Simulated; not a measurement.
Level of theory: DFT PBE, scalar-relativistic, plane waves, PAW. All cells share a 420 eV cutoff and Γ-centred k meshes spaced at most about 0.3 Å⁻¹ (2π included). No spin polarisation.

These are static total energies at zero pressure.

Compare these two cells of Mg3CdSe2O2, each relaxed at this level.

A.

```
CELL_PARAMETERS angstrom
4.13661 0.00000 0.00000
0.00000 4.13661 0.00000
0.00000 0.00000 10.28972
ATOMIC_POSITIONS crystal
Mg 0.50000 0.00000 0.99640
Mg 0.00000 0.50000 0.00361
Mg 0.50000 0.50000 0.50000
Cd 0.00000 0.00000 0.50000
Se 0.50000 0.00000 0.65968
Se 0.00000 0.50000 0.34032
O 0.00000 0.00000 0.00000
O 0.50000 0.50000 0.00000
```

B.

```
CELL_PARAMETERS angstrom
3.88983 0.00000 0.00000
0.00000 3.88983 0.00000
0.00000 0.00000 9.81374
ATOMIC_POSITIONS crystal
Mg 0.00000 0.00000 0.00000
Mg 0.50000 0.50000 0.84751
Mg 0.50000 0.50000 0.15249
Cd 0.00000 0.00000 0.50000
Se 0.50000 0.00000 0.67989
Se 0.00000 0.50000 0.32011
O 0.50000 0.00000 0.06235
O 0.00000 0.50000 0.93765
```

Question: Which is lower in energy, and by how much?

Answer: B is lower, by 144 meV/atom. A has space group P-4m2 (No. 115), 22.0 Å³/atom and a gap of 0.99 eV on its mesh; B has space group P-4m2 (No. 115), 18.6 Å³/atom and a gap of 1.11 eV. Counting O or Se atoms around Cd and Mg (for each partner element, those within 1.25 times its shortest distance or 1.15 times the sum of covalent radii, where it is the nearest in units of that sum or under 1.3), A and B both have Mg 4, Cd 4. Both come from invented guesses.

Weakly bound directions are ill-defined at this level, which has no dispersion term (P-4m2 at 22.0 Å³/atom), and this can change margins and order among such cells. Kohn–Sham gaps at this level usually fall short of measured ones. Cells relaxed within their symmetry can be saddle points.
